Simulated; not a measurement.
The base level is DFT PBE, scalar-relativistic, plane waves, PAW. Cutoff 420 eV, Γ-centred meshes of about 0.25 Å⁻¹ or finer for metals and 0.3 Å⁻¹ for insulators (2π included), Gaussian smearing. No spin polarisation.

Structures of B₃C₄, relaxed with PBE:

#1. Space group P6/m (No. 175), hexagonal, a = 7.029 Å, c = 4.850 Å. Around B lie 2 C at 1.51–1.57 Å and 1 B at 1.74 Å; around C on a site of symmetry m lie 2 C at 1.42 Å and 1 B at 1.57 Å; C on a site of symmetry -6 has 3 B at 1.51 Å.

#2. Space group R-3m (No. 166), trigonal, a = 2.621 Å, c = 57.455 Å. Around B on its first site lie 3 C at 1.52 Å; B on its second site is surrounded by 1 C at 1.56 Å and 3 C at 1.68 Å; B on its third site has 4 C at 1.66–1.67 Å; around C on its first site lie 3 C at 1.51 Å; 3 more sites not described.

With PBE the energies per atom relative to #1 are: #2 −193 meV.

Problem. Does r2SCAN, as single points on these cells at 500 eV, keep the order?

Solution. The order stays #2 < #1.

```json
{"cell": "#1", "group": "P6/m", "coarse PBE screen (meV/atom, to 10)": "0", "PBE, fine mesh (meV/atom)": "0", "r2SCAN at the PBE cell (meV/atom)": "0", "r2SCAN pressure (GPa)": "-1.4", "gap PBE (eV)": "0.00", "gap r2SCAN (eV)": "0.00"}
{"cell": "#2", "group": "R-3m", "coarse PBE screen (meV/atom, to 10)": "-110", "PBE, fine mesh (meV/atom)": "-193", "r2SCAN at the PBE cell (meV/atom)": "-221", "r2SCAN pressure (GPa)": "-2.0", "gap PBE (eV)": "0.00", "gap r2SCAN (eV)": "0.00"}
```

Energies count from #1, gaps are read on the mesh, and pressure is positive in compression.

Even the lowest cell shown lies +0.30 eV/atom against the elements' standard structures at this level. No dispersion correction is applied, so the spacing and binding between layers, chains or molecules are poorly described (P6/m, R-3m), and this can change margins and order among such cells. Trial moments fell under 0.15 μB along the way in P6/m and R-3m; another start might hold them. Cells relaxed within their symmetry can be saddle points.

Wall time of the runs with 14 atoms in the input, where recorded: PBE single point (4 runs), 19 to 29 s each; r2SCAN single point (2 runs), 32 s to 1.9 min each; PBE cell relaxation (2 runs), 42 s to 1.7 min each. They ran on one thread of Intel Xeon at 2.7 GHz. Launch command: `dft run input.yaml --threads 1 --pin off --max-ram 2560MiB --backend cpu --events-out ev --progress --plain --runs-dir out`. Each time covers all that its run computed. The hosts were shared with other jobs. The program was a development build.
